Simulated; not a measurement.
GaSb (wurtzite): gap against strain (isotropic on every length)

GaSb (wurtzite), relaxed with r2SCAN, then strained (isotropic on every length; changes of length per length, axes as in the cell below) with the atoms relaxed again within the symmetry that is left. It is hexagonal, P6_3mc (No. 186); conventional cell a = 4.324 Å, c = 7.120 Å, 28.82 Å³ an atom. Ga has 4 Sb at 2.65–2.66 Å; Sb has 4 Ga at 2.65–2.66 Å. The cell comes from a prototype generator: it can be a known phase or a hypothetical one. Spin polarisation is off.

```
Ga Sb
1.0
     4.32364    0.00000    0.00000
    -2.16182    3.74438    0.00000
     0.00000    0.00000    7.11996
Ga Sb
2 2
Direct
  0.33333 0.66667 0.00045
  0.66667 0.33333 0.50045
  0.33333 0.66667 0.37455
  0.66667 0.33333 0.87455
```

Gaps are the least over each mesh (r2SCAN 12×12×4 when unstrained) and the special points, which keep their unstrained names; stress is the change from the unstrained cell, compression positive.

| strain (%) | gap, r2SCAN (eV) | edges, r2SCAN | mean stress, r2SCAN (GPa) | energy rise, r2SCAN (meV/atom) |
| --- | --- | --- | --- | --- |
| -4.0 | 0.633 | Γ | +8.67 | 80.0 |
| -3.0 | 0.574 | Γ | +6.02 | 43.3 |
| -2.0 | 0.517 | Γ | +3.72 | 18.5 |
| -1.0 | 0.462 | Γ | +1.72 | 4.5 |
| 0.0 | 0.407 | Γ | 0.00 | 0.0 |
| +1.0 | 0.192 | Γ | -1.48 | 4.2 |
| +1.5 | 0.088 | Γ | -2.13 | 9.2 |

Between zero and the nearest strains the slope of the r2SCAN gap against strain is -0.054 eV per percent for negative and -0.215 for positive strain.

Spin-orbit coupling is left out, which matters wherever the heavy atoms make up the band edges.

Gaps or overlaps of about a tenth of an eV are at the limit of these meshes: between the points read a gap can be smaller or closed.

Run times: 7 timed runs behind this (r2SCAN single point; inputs of 4 atoms) needed 13 to 33 s of wall time each (median 17 s), on 2 to 4 threads of AMD EPYC 7R13 (Zen 3) or Intel Xeon at 2.5 GHz (Skylake/Cascade Lake), where recorded. Launch command of the longest: `dft run input.yaml --threads 4 --pin off --max-ram 4608MiB --backend cpu --events-out ev --progress --plain --runs-dir out`. Some hosts were shared with other jobs. The program was a development build.
